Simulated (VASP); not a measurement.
# TePb (Fm-3m) in VASP: a series of runs

The runs below take TePb through single point, with r2SCAN, PBE.

Everything below comes from runs of VASP 6.6.1. Logs are shortened: lines on timing, memory, paths and dates and some standing lists are left out, and cuts for length are marked.

**The experiment to reproduce.**

A printed reference work, monograph reports, for a bulk crystal of TePb at 4.2 K: band gap 0.19 eV (direct).

The results are compared with them further down.

### Step 1. The cell of the first run

The structure is cubic, space group Fm-3m (No. 225). The conventional cell has a = 6.570 Å, b = 6.570 Å, c = 6.570 Å, α = 90.00°, β = 90.00°, γ = 90.00°. Within 4.3 Å of Te (site symmetry m-3m) lie 6 Pb at 3.28 Å. Within 4.3 Å of Pb (site symmetry m-3m) lie 6 Te at 3.28 Å.

### Step 2. Single point, r2SCAN

Contents of POSCAR:

```
TePb
1.0
    0.0000000000      3.2848036221      3.2848036221
    3.2848036221      0.0000000000      3.2848036221
    3.2848036221      3.2848036221      0.0000000000
Te Pb
1 1
Direct
    0.5000000000      0.5000000000      0.5000000000
    0.0000000000      0.0000000000      0.0000000000
```

Contents of INCAR.step1:

```
PREC     = Accurate       # precision mode
ENCUT    = 550            # plane-wave cutoff, eV
ISMEAR   = 0              # smearing method
SIGMA    = 0.05           # smearing width, eV
LREAL    = F              # projectors in reciprocal space
LASPH    = T              # aspherical terms in the spheres
NELM     = 120            # most SCF steps
NBANDS   = 17             # bands
GGA      = PE             # functional
ALGO     = Normal         # electronic algorithm
EDIFF    = 1E-5           # SCF threshold, eV
LWAVE    = T              # write WAVECAR
LCHARG   = F              # write CHGCAR
GGA_COMPAT= F
```

Contents of INCAR.step2:

```
PREC     = Accurate       # precision mode
ENCUT    = 550            # plane-wave cutoff, eV
EDIFF    = 1E-6           # SCF threshold, eV
ISMEAR   = 0              # smearing method
SIGMA    = 0.05           # smearing width, eV
LREAL    = F              # projectors in reciprocal space
LASPH    = T              # aspherical terms in the spheres
NELM     = 120            # most SCF steps
ALGO     = Normal         # electronic algorithm
ISIF     = 2              # what is computed and relaxed
LWAVE    = F              # write WAVECAR
LCHARG   = T              # write CHGCAR
METAGGA  = R2SCAN         # meta-GGA
LMIXTAU  = T            
LELF     = T              # ELF
LVHAR    = T            
NBANDS   = 17             # bands
ISTART   = 1            
GGA_COMPAT= F
```

Contents of KPOINTS:

```
Automatic mesh
0
Gamma
  6 6 6
```

Potentials or basis: VASP PAW PBE potentials, release 64 (Te, Pb_d).

Run with:

```console
> cat potpaw_PBE.64/Te/POTCAR potpaw_PBE.64/Pb_d/POTCAR > POTCAR
> cp INCAR.step1 INCAR
> mpirun -np 1 vasp_std > vasp.out
> cp INCAR.step2 INCAR
> mpirun -np 1 vasp_std > vasp.out
```

OUTCAR:

```text
PREC = Accurate
   ENCUT = 550
   EDIFF = 1E-6
   ISMEAR = 0
   LREAL = F
   LASPH = T
   NELM = 120
   ISIF = 2
   METAGGA = R2SCAN
   ISTART = 1

 ion  position               nearest neighbor table
   1  0.500  0.500  0.500-   2 3.28   2 3.28   2 3.28   2 3.28   2 3.28   2 3.28
   2  0.000  0.000  0.000-   1 3.28   1 3.28   1 3.28   1 3.28   1 3.28   1 3.28

  LATTYP: Found a face centered cubic cell.
 ALAT       =     6.5696072442

  Lattice vectors:

 A1 = (   0.0000000000,   3.2848036221,   3.2848036221)
 A2 = (   3.2848036221,   0.0000000000,   3.2848036221)
 A3 = (   3.2848036221,   3.2848036221,   0.0000000000)

Analysis of symmetry for initial positions (statically):
=====================================================================
 Subroutine PRICEL returns:
 Original cell was already a primitive cell.

 Routine SETGRP: Setting up the symmetry group for a
 face centered cubic supercell.

 Subroutine GETGRP returns: Found 48 space group operations
 (whereof 48 operations were pure point group operations)
 out of a pool of 48 trial point group operations.

The static configuration has the point symmetry O_h .

Analysis of symmetry for dynamics (positions and initial velocities):
=====================================================================
 Subroutine PRICEL returns:
 Original cell was already a primitive cell.

 Routine SETGRP: Setting up the symmetry group for a
 face centered cubic supercell.

 Subroutine GETGRP returns: Found 48 space group operations
 (whereof 48 operations were pure point group operations)
 out of a pool of 48 trial point group operations.

The dynamic configuration has the point symmetry O_h .

 Subroutine INISYM returns: Found 48 space group operations
 (whereof 48 operations are pure point group operations),
 and found     1 'primitive' translations

----------------------------------------------------------------------------------------

                                     Primitive cell

  volume of cell :      70.8856

  direct lattice vectors                    reciprocal lattice vectors
     0.000000000  3.284803622  3.284803622    -0.152216101  0.152216101  0.152216101
     3.284803622  0.000000000  3.284803622     0.152216101 -0.152216101  0.152216101
     3.284803622  3.284803622  0.000000000     0.152216101  0.152216101 -0.152216101

  length of vectors
     4.645413832  4.645413832  4.645413832     0.263646021  0.263646021  0.263646021

  position of ions in fractional coordinates (direct lattice)
     0.500000000  0.500000000  0.500000000
     0.000000000  0.000000000  0.000000000

  ion indices of the primitive-cell ions
   primitive index   ion index
                 1           1
                 2           2

----------------------------------------------------------------------------------------

 KPOINTS: Automatic mesh

Automatic generation of k-mesh.
 Grid dimensions read from file:
 generate k-points for:    6    6    6

 Generating k-lattice:

  Cartesian coordinates                     Fractional coordinates (reciprocal lattice)
    -0.025369350  0.025369350  0.025369350     0.166666667  0.000000000  0.000000000
     0.025369350 -0.025369350  0.025369350     0.000000000  0.166666667  0.000000000
     0.025369350  0.025369350 -0.025369350     0.000000000  0.000000000  0.166666667

  Length of vectors
     0.043941003  0.043941003  0.043941003

  Shift w.r.t. Gamma in fractional coordinates (k-lattice)
     0.000000000  0.000000000  0.000000000

 Subroutine IBZKPT returns following result:
 ===========================================

 Found     16 irreducible k-points:

 Following reciprocal coordinates:
            Coordinates               Weight
  0.000000  0.000000  0.000000      1.000000
  0.166667  0.000000  0.000000      8.000000
  0.333333  0.000000  0.000000      8.000000
  0.500000  0.000000  0.000000      4.000000
  0.166667  0.166667  0.000000      6.000000
  0.333333  0.166667  0.000000     24.000000
[... 8 lines left out ...]
 -0.333333  0.333333  0.166667     24.000000
 -0.333333  0.500000  0.166667     12.000000
   k-points           NKPTS =     16   k-points in BZ     NKDIM =     16   number of bands    NBANDS=     17
   number of dos      NEDOS =    301   number of ions     NIONS =      2
   total plane-waves  NPLWV =  46656
   dimension x,y,z NGX =    36 NGY =   36 NGZ =   36
   dimension x,y,z NGXF=    72 NGYF=   72 NGZF=   72
   ions per type =               1   1
   NGX,Y,Z   is equivalent  to a cutoff of  12.88, 12.88, 12.88 a.u.
   NGXF,Y,Z  is equivalent  to a cutoff of  25.77, 25.77, 25.77 a.u.
 SYSTEM =  unknown system
   PREC   = accura    normal or accurate (medium, high low for compatibility)
   ISTART =      1    job   : 0-new  1-cont  2-samecut
   ICHARG =      0    charge: 1-file 2-atom 10-const
   ISPIN  =      1    spin polarized calculation?
   LNONCOLLINEAR =      F non collinear calculations
   LSORBIT =      F    spin-orbit coupling
[... 54 lines left out ...]
 cond. band min:       5.9907738121   @ k =   0.5000   0.0000   0.0000
 fundamental gap:      1.1236799759
 Fermi energy:         5.0940592530

 k-point     1 :       0.0000    0.0000    0.0000
  band No.  band energies     occupation
      1     -12.4231      2.00000
      2     -12.4231      2.00000
      3     -12.4152      2.00000
      4     -12.4152      2.00000
      5     -12.4152      2.00000
      6      -7.2205      2.00000
[... 9 lines left out ...]
     16      11.1746      0.00000
     17      12.8494      0.00000

 k-point     2 :       0.1667    0.0000    0.0000
  band No.  band energies     occupation
      1     -12.4259      2.00000
      2     -12.4259      2.00000
      3     -12.4146      2.00000
      4     -12.4120      2.00000
      5     -12.4120      2.00000
      6      -6.9891      2.00000
[... 9 lines left out ...]
     16      11.6787      0.00000
     17      14.3221      0.00000

 k-point     3 :       0.3333    0.0000    0.0000
  band No.  band energies     occupation
      1     -12.4326      2.00000
      2     -12.4326      2.00000
      3     -12.4135      2.00000
      4     -12.4048      2.00000
      5     -12.4048      2.00000
      6      -6.3623      2.00000
[... 9 lines left out ...]
     16      13.0408      0.00000
     17      16.2020      0.00000

 k-point     4 :       0.5000    0.0000    0.0000
  band No.  band energies     occupation
      1     -12.4360      2.00000
      2     -12.4360      2.00000
      3     -12.4129      2.00000
      4     -12.4010      2.00000
      5     -12.4010      2.00000
      6      -5.8388      2.00000
[... 9 lines left out ...]
     16      14.5942      0.00000
     17      14.5942      0.00000

 k-point     5 :       0.1667    0.1667    0.0000
  band No.  band energies     occupation
      1     -12.4329      2.00000
      2     -12.4208      2.00000
      3     -12.4171      2.00000
      4     -12.4102      2.00000
      5     -12.4102      2.00000
      6      -6.9136      2.00000
[... 9 lines left out ...]
     16      12.4841      0.00000
     17      13.3157      0.00000

 k-point     6 :       0.3333    0.1667    0.0000
  band No.  band energies     occupation
      1     -12.4423      2.00000
      2     -12.4235      2.00000
      3     -12.4164      2.00000
      4     -12.4057      2.00000
      5     -12.4034      2.00000
      6      -6.4235      2.00000
[... 9 lines left out ...]
     16      13.8258      0.00000
     17      14.9550      0.00000
[... 121 lines left out ...]
 k-point    13 :       0.5000    0.5000    0.0000
  band No.  band energies     occupation
      1     -12.4762      2.00000
      2     -12.4229      2.00000
      3     -12.4139      2.00000
      4     -12.3941      2.00000
      5     -12.3941      2.00000
      6      -5.6174      2.00000
[... 9 lines left out ...]
     16      16.2054      0.00000
     17      16.3546      0.00000

 k-point    14 :       0.5000    0.3333    0.1667
  band No.  band energies     occupation
      1     -12.4515      2.00000
      2     -12.4249      2.00000
      3     -12.4148      2.00000
      4     -12.4026      2.00000
      5     -12.3999      2.00000
      6      -5.9200      2.00000
[... 9 lines left out ...]
     16      14.4400      0.00000
     17      14.9329      0.00000

 k-point    15 :      -0.3333    0.3333    0.1667
  band No.  band energies     occupation
      1     -12.4542      2.00000
      2     -12.4274      2.00000
      3     -12.4092      2.00000
      4     -12.4073      2.00000
      5     -12.3969      2.00000
      6      -5.5668      2.00000
[... 9 lines left out ...]
     16      15.6087      0.00000
     17      15.9028      0.00000

 k-point    16 :      -0.3333    0.5000    0.1667
  band No.  band energies     occupation
      1     -12.4653      2.00000
      2     -12.4214      2.00000
      3     -12.4160      2.00000
      4     -12.4016      2.00000
      5     -12.3941      2.00000
      6      -5.5083      2.00000
[... 9 lines left out ...]
     16      15.9701      0.00000
     17      16.8340      0.00000

------------------------ aborting loop because EDIFF is reached ----------------------------------------

  FORCE on cell =-STRESS in cart. coord.  units (eV):
  Direction    XX          YY          ZZ          XY          YZ          ZX
  --------------------------------------------------------------------------------------
  -------------------------------------------------------------------------------------
  Total       -0.2853784     -0.2853784     -0.2853784      0.0000000      0.0000000     -0.0000000
  in kB       -6.4502046     -6.4502046     -6.4502046      0.0000000      0.0000000     -0.0000000
  external PRESSURE =      -6.4502046 kB  Pullay stress =       0.0000000 kB

 VOLUME and BASIS-vectors are now :
 -----------------------------------------------------------------------------
  energy-cutoff  :      550.00
  volume of cell :       70.89
      direct lattice vectors                 reciprocal lattice vectors
     0.000000000  3.284803622  3.284803622    -0.152216101  0.152216101  0.152216101
     3.284803622  0.000000000  3.284803622     0.152216101 -0.152216101  0.152216101
     3.284803622  3.284803622  0.000000000     0.152216101  0.152216101 -0.152216101

 POSITION                                       TOTAL-FORCE (eV/Angst)
 -----------------------------------------------------------------------------------
      3.28480      3.28480      3.28480         0.000000     -0.000000     -0.000000
      0.00000      0.00000      0.00000        -0.000000      0.000000      0.000000
 -----------------------------------------------------------------------------------
    total drift:                               -0.000000      0.000000      0.000000

  FREE ENERGIE OF THE ION-ELECTRON SYSTEM (eV)
  ---------------------------------------------------
  free  energy   TOTEN  =       -82.7044593326 eV

  energy  without entropy=      -82.7044593326  energy(sigma->0) =      -82.70445933
```

Wall time 90 s (1 thread of Intel Xeon 8481C, shared host); peak memory 0.22 GiB.

Results:

- Free energy: -82.7045 eV
- Pressure: -0.6 GPa
- Band gap on the k mesh: 1.12 eV

Caveat: the PAW data sets were made with another functional, which shifts forces and pressure a little; spin-orbit coupling is left out, which moves the levels of the heavy elements.

### Step 3. Single point, PBE (35.44 Å³/atom)

Contents of INCAR:

```
PREC = Accurate ; ENCUT = 500
EDIFF = 1E-6 ; ISMEAR = 0
SIGMA = 0.05 ; LREAL = False
LASPH = True ; NELM = 120
ALGO = Normal ; ISIF = 2
LWAVE = False ; LCHARG = True
GGA = PE ; LELF = True
LVHAR = True ; NBANDS = 17
GGA_COMPAT = False
```

Contents of KPOINTS:

```
regular mesh
0
Gamma
  6 6 6
```

POSCAR is that of step 2.

Potentials or basis: VASP PAW PBE potentials, release 64 (Te, Pb_d).

Run with:

```console
> cat potpaw_PBE.64/Te/POTCAR potpaw_PBE.64/Pb_d/POTCAR > POTCAR
> mpirun -np 1 vasp_std > vasp.out
```

Wall time 20 s (1 thread of Intel Xeon 8481C, shared host); peak memory 0.21 GiB.

It converged, with:

* Free energy: -7.5239 eV
* Pressure: -0.1 GPa
* Band gap on the k mesh: 0.83 eV

Levels at points of the mesh, in eV from the valence-band top:
| k point | band 8 | band 9 | band 10 | band 11 | band 12 | band 13 |
| --- | --- | --- | --- | --- | --- | --- |
| (0.00, 0.00, 0.00) | -1.15 | -1.15 | -1.15 | 4.03 | 4.03 | 4.03 |
| (0.50, 0.00, 0.00) | -0.73 | -0.73 | 0.00 | 0.83 | 1.40 | 1.40 |
| (0.50, 0.50, 0.00) | -4.11 | -2.51 | -2.51 | 3.51 | 5.30 | 5.30 |

Caveat: spin-orbit coupling is left out, which moves the levels of the heavy elements.

### Step 4. Single point, PBE (34.21 Å³/atom)

This run uses another cell than the first one, of 34.21 Å³/atom.

Contents of INCAR:

```
  PREC = Accurate
  ENCUT = 500
  EDIFF = 1E-6
  ISMEAR = 0
  SIGMA = 0.05
  LREAL = F
  LASPH = T
  NELM = 120
  ALGO = Normal
  ISIF = 2
  LWAVE = F
  LCHARG = F
  GGA = PE
  NBANDS = 17
  GGA_COMPAT = F
```

Contents of KPOINTS:

```
Automatic mesh
0
Gamma
  6 6 6
```

Contents of POSCAR:

```
TePb
1.0
    0.0000000000      3.2463086731      3.2463086731
    3.2463086731      0.0000000000      3.2463086731
    3.2463086731      3.2463086731      0.0000000000
Te Pb
1 1
Direct
    0.5000000000      0.5000000000      0.5000000000
    0.0000000000      0.0000000000      0.0000000000
```

Run with:

```console
> cat potpaw_PBE.64/Te/POTCAR potpaw_PBE.64/Pb_d/POTCAR > POTCAR
> mpirun -np 1 vasp_std > vasp.out
```

Run time: 20 s. Hardware: 1 thread of Intel Xeon 8481C, shared host; peak memory 0.2 GiB.

Results (log left out):

```yaml
Free_energy: -7.5130 eV
Pressure: 1.4 GPa
Band_gap_on_the_k_mesh: 0.76 eV
```

Levels at points of the mesh, in eV from the valence-band top:
```
           k point  band 7  band 8  band 9  band 10  band 11  band 12  band 13  band 14
(0.00, 0.00, 0.00)   -5.63   -1.29   -1.29    -1.29     4.06     4.06     4.06     5.83
(0.50, 0.00, 0.00)   -8.51   -0.84   -0.84     0.00     0.76     1.31     1.31     8.38
(0.50, 0.50, 0.00)   -7.27   -4.38   -2.72    -2.72     3.35     5.43     5.43     6.63
```

Caveat: spin-orbit coupling is left out, which moves the levels of the heavy elements.

### Step 5. Single point, r2SCAN (32.10 Å³/atom)

This run uses another cell than the first one, of 32.10 Å³/atom.

Contents of POSCAR:

```
TePb
1.0
    0.0000000000      3.1781469079      3.1781469079
    3.1781469079      0.0000000000      3.1781469079
    3.1781469079      3.1781469079      0.0000000000
Te Pb
1 1
Direct
    0.5000000000      0.5000000000      0.5000000000
    0.0000000000      0.0000000000      0.0000000000
```

Contents of INCAR.step1:

```
SYSTEM = TePb
PREC = Accurate
ENCUT = 550
ISMEAR = 0
SIGMA = 0.05
LREAL = .False.
LASPH = .True.
NELM = 120
NBANDS = 17
GGA = PE
ALGO = Normal
EDIFF = 1E-5
LWAVE = .True.
LCHARG = .False.
GGA_COMPAT = .False.
```

Contents of INCAR.step2:

```
SYSTEM = TePb
PREC = Accurate
ENCUT = 550
EDIFF = 1E-6
ISMEAR = 0
SIGMA = 0.05
LREAL = .False.
LASPH = .True.
NELM = 120
ALGO = Normal
ISIF = 2
LWAVE = .False.
LCHARG = .False.
METAGGA = R2SCAN
LMIXTAU = .True.
NBANDS = 17
ISTART = 1
GGA_COMPAT = .False.
```

Contents of KPOINTS:

```
regular mesh
0
Gamma
  6 6 6
  0 0 0
```

Run with:

```console
> cat potpaw_PBE.64/Te/POTCAR potpaw_PBE.64/Pb_d/POTCAR > POTCAR
> cp INCAR.step1 INCAR
> mpirun -np 1 vasp_std > vasp.out
> cp INCAR.step2 INCAR
> mpirun -np 1 vasp_std > vasp.out
```

Run time: 63 s. Hardware: 1 thread of Intel Xeon 8481C, shared host; peak memory 0.22 GiB.

The run converged. Its results:

```
Free energy            : -82.6365 eV
Pressure               : 4.3 GPa
Band gap on the k mesh : 0.90 eV
```

Levels at points of the mesh, in eV from the valence-band top:
| k point | band 6 | band 7 | band 8 | band 9 | band 10 | band 11 | band 12 | band 13 | band 14 | band 15 |
| --- | --- | --- | --- | --- | --- | --- | --- | --- | --- | --- |
| (0.00, 0.00, 0.00) | -13.00 | -5.52 | -1.74 | -1.74 | -1.74 | 4.37 | 4.37 | 4.37 | 6.02 | 6.02 |
| (0.50, 0.00, 0.00) | -11.35 | -9.22 | -1.22 | -1.22 | 0.00 | 0.90 | 1.24 | 1.24 | 8.99 | 9.64 |
| (0.50, 0.50, 0.00) | -11.02 | -7.62 | -5.14 | -3.31 | -3.31 | 3.33 | 5.98 | 5.98 | 7.46 | 10.60 |

Caveat: the cell stands under pressure; the PAW data sets were made with another functional, which shifts forces and pressure a little; spin-orbit coupling is left out, which moves the levels of the heavy elements.

### Step 6. The runs side by side

| level | cell | cutoff (eV) | gap on the mesh (eV) | pressure (GPa) |
| --- | --- | --- | --- | --- |
| r2SCAN | a = 4.645 Å, angles 60.0°, 2 atoms | 550 | 1.12 | -0.6 |
| PBE | a = 4.645 Å, angles 60.0°, 2 atoms | 500 | 0.83 | -0.1 |
| PBE | a = 4.591 Å, angles 60.0°, 2 atoms | 500 | 0.76 | 1.4 |
| r2SCAN | a = 4.495 Å, angles 60.0°, 2 atoms | 550 | 0.90 | 4.3 |

Alike in all rows: task single point; potentials or basis VASP PAW PBE potentials, release 64 (Te, Pb_d); no spin polarisation; k mesh 6 × 6 × 6; smearing gaussian 0.05 eV.

Caveats: spin-orbit coupling is left out, which moves the levels of the heavy elements; the PAW data sets were made with another functional, which shifts forces and pressure a little (at least some runs); the cell stands under pressure (at least some runs).

Total energies depend on the potentials used, so only differences within one code and one set of settings carry meaning.

### Step 7. Comparison with measurements

Step 2. Against the measured gap of TePb, 0.19 eV (direct; 4.2 K; a printed reference work, monograph), the calculated 1.12 eV is off by +0.93 eV. Spin-orbit coupling on Pb, Te is left out. The value is that of r2SCAN on a finite k mesh, which can miss the band edges, without temperature or zero-point motion.

Step 3. A measured gap of TePb is 0.19 eV (direct; 4.2 K; a printed reference work, monograph); the calculated 0.83 eV misses it by +0.64 eV. Spin-orbit coupling on Pb, Te is left out. The value is that of PBE on a finite k mesh, which can miss the band edges, without temperature or zero-point motion.
